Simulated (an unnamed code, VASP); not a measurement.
## One calculation of Ta2S, two programs

```
CELL_PARAMETERS angstrom
2.80481 0.00000 0.00000
0.00000 2.80481 0.00000
0.00000 0.00000 7.53372
ATOMIC_POSITIONS crystal
Ta 0.50000 0.50000 0.18593
Ta 0.50000 0.50000 0.81407
S 0.50000 0.50000 0.50000
```

The cell was built by a generator and needn't be a form met in nature.

Alike in both runs: task relaxation of cell and atoms; functional LDA; k mesh 7 × 7 × 3; occupations fermi-dirac, width 0.05 eV; no spin polarisation.

```csv
,VASP,unnamed code
version,VASP 6.6.1,unnamed code
potentials or method,"VASP PAW LDA potentials, release 64 (Ta_pv, S)",unnamed-code PAW
plane-wave cutoff (eV),600,420
valence electrons in the cell,28,32
```

The unnamed code gave:

| Item | Value |
| --- | --- |
| gap on the k mesh at the Fermi level, each at its own relaxed structure (eV) | none |
| relaxed volume (Å³/atom) | 18.38 |
| relaxed cell length with the largest relative difference (Å) | 2.728 |
| energy change over the relaxation (meV/atom) | -40 |

Which values does VASP return?

gap on the k mesh at the Fermi level, each at its own relaxed structure (eV): none; relaxed volume (Å³/atom): 18.45; relaxed cell length with the largest relative difference (Å): 2.731; energy change over the relaxation (meV/atom): -36.

A gap of «none» marks a metal or a gap that the smearing closes. The two sets of potentials don't hold the same shells in valence.

Caveats: the plane-wave basis is chosen anew once the cell has moved, so the energies of steps on either side of that aren't comparable (unnamed code); the PAW data sets come from PBE, with cores solved anew for the run's functional, which leaves a small shift of forces and pressure (unnamed code). Spin-orbit coupling is left out, which matters for the levels of Ta.

Cost of the runs:

- unnamed code: 4.8 s of wall time on 2 threads of an Arm Neoverse V2, started by `dft run input.yaml --threads 2 --pin off --max-ram 5632MiB --backend cpu --events-out ev --progress --plain --runs-dir out`.

Each run was timed once on a host shared with other jobs, which can slow it. The unnamed code's time covers its whole relaxation, of 7 steps. The unnamed code was a development build. These times show the scale of the cost.
